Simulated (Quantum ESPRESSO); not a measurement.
Crystal: BPt.

```
B Pt
1.0
    -1.61132    1.61132    2.25163
     1.61132   -1.61132    2.25163
     1.61132    1.61132   -2.25163
B Pt
1 1
Direct
  0.50000 0.50000 0.00000
  0.00000 0.00000 0.00000
```

The cell was built by a generator and needn't be a form met in nature.

* Program: Quantum ESPRESSO 7.5
* Task: Wannier functions
* Functional: PBEsol
* Potentials or basis: PseudoDojo 0.4.1 SR PBEsol standard
* Cutoff: 1143 eV
* Density cutoff: 4572 eV
* k mesh: 10 × 10 × 10
* Occupations: fermi-dirac, width 0.05 eV
* Spin: no spin polarisation
* Mixing beta: 0.5
* Most SCF iterations: 120
* SCF threshold: 4e-10 Ry
* k mesh for the Wannier functions: 7 × 7 × 7

Start: SCDM with an erfc weight, μ = 4.0 eV over the reference level, σ = 3.0 eV, one function for each orbital of the shells B sp, Pt spd; the lowest 4 bands are left out. The reference level is the Fermi level, or the middle of the gap.

Q: With SCDM with an erfc weight, how many functions result, how localised are they, and how well do they interpolate the bands?

A: 13 functions with spreads from 0.90 to 4.42 Å², 24.9 Å² in all; they miss the direct bands by 22 meV (root mean square).

Wannier functions:
| function | nearest atom | distance (Å) | spread (Å²) | on-site energy from the reference level (eV) |
| --- | --- | --- | --- | --- |
| 1 | 2 Pt | 0.01 | 0.90 | -1.48 |
| 2 | 2 Pt | 0.06 | 0.96 | -1.86 |
| 3 | 2 Pt | 0.05 | 0.95 | -1.86 |
| 4 | 2 Pt | 0.07 | 1.03 | -1.88 |
| 5 | 2 Pt | 0.09 | 1.06 | -1.86 |
| 6 | 1 B | 0.49 | 1.18 | 1.84 |
| 7 | 1 B | 0.45 | 1.18 | 1.85 |
| 8 | 1 B | 0.44 | 1.19 | 1.95 |
| 9 | 2 Pt | 0.92 | 4.42 | 7.45 |
| 10 | 1 B | 0.44 | 1.27 | 2.24 |
| 11 | 2 Pt | 1.36 | 3.13 | 6.72 |
| 12 | 2 Pt | 1.07 | 3.91 | 6.98 |
| 13 | 2 Pt | 1.14 | 3.70 | 6.80 |

Parts of the spread (Å²): invariant 16.22, diagonal 0.777, off-diagonal 7.90, total 24.89. Against the direct bands the interpolation misses by 22 meV (root mean square) and 113 meV at most, for states up to 1 eV over the reference level.

Caveat: spin-orbit coupling is left out, which moves the levels of the heavy elements.

Run time: the Quantum ESPRESSO run behind this (2 atoms in its input) took 4.9 min (wall time) on one thread of Intel Xeon 6975P-C (Granite Rapids). The host was shared, so the time is rough.
